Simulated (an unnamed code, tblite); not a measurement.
# LuAs with GFN2-xTB from a Python script

These are simulated results from tblite 0.8.0, not measurements. The cell was built from a prototype and was relaxed with r2SCAN in plane waves (unnamed code). Not every such cell is a known phase. All runs are without spin polarisation.

Space group F-43m (No. 216), cubic; a = 6.311 Å in the conventional setting, 31.42 Å³ an atom. Lu is surrounded by 4 As at 2.73 Å; As is surrounded by 4 Lu at 2.73 Å.

tblite solves periodic systems at the zone centre alone, so the script builds a cluster of 2×2×2 conventional cells (64 atoms), which folds in a coarse mesh of k points.

The script, run.py:

```python
import json
from ase import Atoms
from ase.build import make_supercell
from ase.units import Bohr, GPa, Hartree
from tblite.interface import Calculator

atoms = Atoms(['Lu', 'As'],
              cell=[[0.0, 3.15537967, 3.15537967], [3.15537967, 0.0, 3.15537967], [3.15537967, 3.15537967, 0.0]],
              scaled_positions=[[0.0, 0.0, 0.0], [0.25, 0.25, 0.25]],
              pbc=True)
cluster = make_supercell(atoms, [[-2, 2, 2], [-2, -2, 2], [2, -2, 2]])
calc = Calculator('GFN2-xTB', cluster.numbers, cluster.positions / Bohr, lattice=cluster.cell[:] / Bohr, periodic=cluster.pbc)
calc.set('temperature', 0.02 / Hartree)
calc.set('max-iter', 150)
res = calc.singlepoint()
levels = res.get('orbital-energies') * Hartree
nv = round(res.get('orbital-occupations').sum() / 2)
cells = len(cluster) // len(atoms)
out = {'energy_per_cell': res.get('energy') * Hartree / cells, 'homo': levels[nv - 1], 'lumo': levels[nv],
       'stress': (-res.get('virial') * Hartree / cluster.get_volume() / GPa).tolist(), 'charges': res.get('charges')[:len(atoms)].tolist(), 'electrons': 2 * nv / cells}
json.dump(out, open('results.json', 'w'))
for key, value in out.items():
    print(key, value)
```

Command: `python run.py`.

The log:

```
------------------------------------------------------------
  cycle        total energy    energy error   density error
------------------------------------------------------------
      1     -104.4916465642  -1.0486514E+02   3.6176434E-01
      2     -98.93881193750   5.5528346E+00   2.5431399E-01
      3     -109.0983546861  -1.0159543E+01   2.1735737E-01
      4     -110.7807034425  -1.6823488E+00   7.8248611E-02
      5     -110.9775738511  -1.9687041E-01   5.4581376E-02
      6     -111.0941530616  -1.1657921E-01   1.9447846E-02
      7     -111.0965805453  -2.4274836E-03   1.1030796E-02
      8     -111.0971281061  -5.4756079E-04   3.8279290E-03
      9     -111.0971638419  -3.5735795E-05   8.5599927E-04
     10     -111.0971881804  -2.4338523E-05   6.4262420E-04
     11     -111.0971987550  -1.0574575E-05   6.8536361E-05
     12     -111.0971990631  -3.0817051E-07   3.1235852E-05
     13     -111.0971990783  -1.5136408E-08   2.6803515E-05
     14     -111.0971990822  -3.9729855E-09   1.5796019E-05
------------------------------------------------------------

energy_per_cell -94.47214907664365
homo -10.49898364838688
lumo -7.8429544465151455
stress [[-0.3588176717593995, -4.7855181865076115e-06, 4.785518017211422e-06], [-4.785518186625755e-06, -0.3588176717593794, 4.785518074439802e-06], [4.785518017314651e-06, 4.785518074406857e-06, -0.35881767175940066]]
charges [0.7049895307406553, -0.7049903047755739]
electrons 8.0
```

The cycle table is in hartree for the whole cluster, and the lines after it are in eV (the energy for one cell). The printed stress is in GPa and positive in compression, and the pressure is its mean diagonal.

GFN2-xTB gives a gap of 2.66 eV. On the same cell, plane-wave PBE (unnamed code, 8×8×8 k points and the special points) gives a gap of 1.65 eV and r2SCAN a gap of 1.98 eV; on shared hosts these took about 4.1 and 10 core-seconds on the 2-atom cell. Spin-orbit coupling, left out in all these runs, can cut or reorder the gap by tenths of an eV, up to about 1 eV with Pb or Bi. xTB was fitted to molecules, so gaps, charges and pressures of solids can be far off, and the gap also depends on the size of the cluster.

The same script was run on cells scaled at fixed shape and fractional coordinates:

```
volume (Å³/atom)  energy (meV/atom)  pressure (GPa, positive in compression)  gap (eV)
           27.65               69.1                                     7.34      3.02
           29.53               12.4                                     2.62      2.83
           31.42                0.0                                    -0.36      2.66
           33.30               16.4                                    -2.30      2.51
           35.19               51.3                                    -3.61      2.39
```

A Birch-Murnaghan fit puts the minimum at 31.15 Å³/atom, 0.8 % below the given cell, with a bulk modulus of 42.4 GPa at fixed shape.

xTB was fitted mostly to molecules, and a small cluster samples few k points, so gaps, pressures and kinks along a curve can be far from a solid's.

The runs are scalar-relativistic, without spin-orbit coupling.
